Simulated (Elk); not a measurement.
Sc (hcp type), DFT, PBEsol, all-electron APW+lo, core hole, Dirac cores, scalar-relativistic bands (Elk 11.2.3 with local patches), on 1 thread of Arm Neoverse V1 (shared host).

Command: `OMP_NUM_THREADS=1 elk`

```
tasks
  0

xctype
  22

rgkmax
  7.0

gmaxvr
  12.0

lmaxapw
  8

lmaxo
  6

lmaxi
  3

nrmtscf
  1.5

nempty
  5

epspot
  1e-06

epsengy
  1e-05

maxscl
  120

lradstp
  4

swidth
  0.003

sppath
  './'

avec
  6.19667095592 0.00000000000 0.00000000000
  -3.09833547796 5.36647446672 0.00000000000
  0.00000000000 0.00000000000 10.03860694860

atoms
  2
  'Sc_h1.in'
  1
  0.333333333000 0.666666667000 0.250000000000   0.000 0.000 0.000
  'Sc.in'
  1
  0.666666667000 0.333333333000 0.750000000000   0.000 0.000 0.000

ngridk
  9 9 5
```

Sc_h1.in (head):

```
 'Sc_h1'    : spsymb
  -21.0000    : spzn
  0.436436E-06    2.6400    47.5162    500    : rminsp, rmt, rmaxsp, nrmt
   9                                        : nstsp
   1   0   1   2.00000  T    : nsp, lsp, ksp, occsp, spcore
   2   0   1   2.00000  T
   2   1   1   2.00000  T
   2   1   2   3.25000  T
   3   0   1   2.00000  F
   3   1   1   2.00000  F
   3   1   2   4.00000  F
   3   2   2   1.75000  F
   4   0   1   2.00000  F
```

Sphere radii: Sc_h1 2.64, Sc 2.64 bohr.

Task: How large is the problem that the program sets up?

Result: 57 irreducible k-points, 135 basis functions at the first k-point.

Task: About how long does it take, and how much memory?

Result: 16 s of wall time for 17 SCF iterations, with a peak of 0.05 GiB. Times on shared machines scatter by tens of per cent.
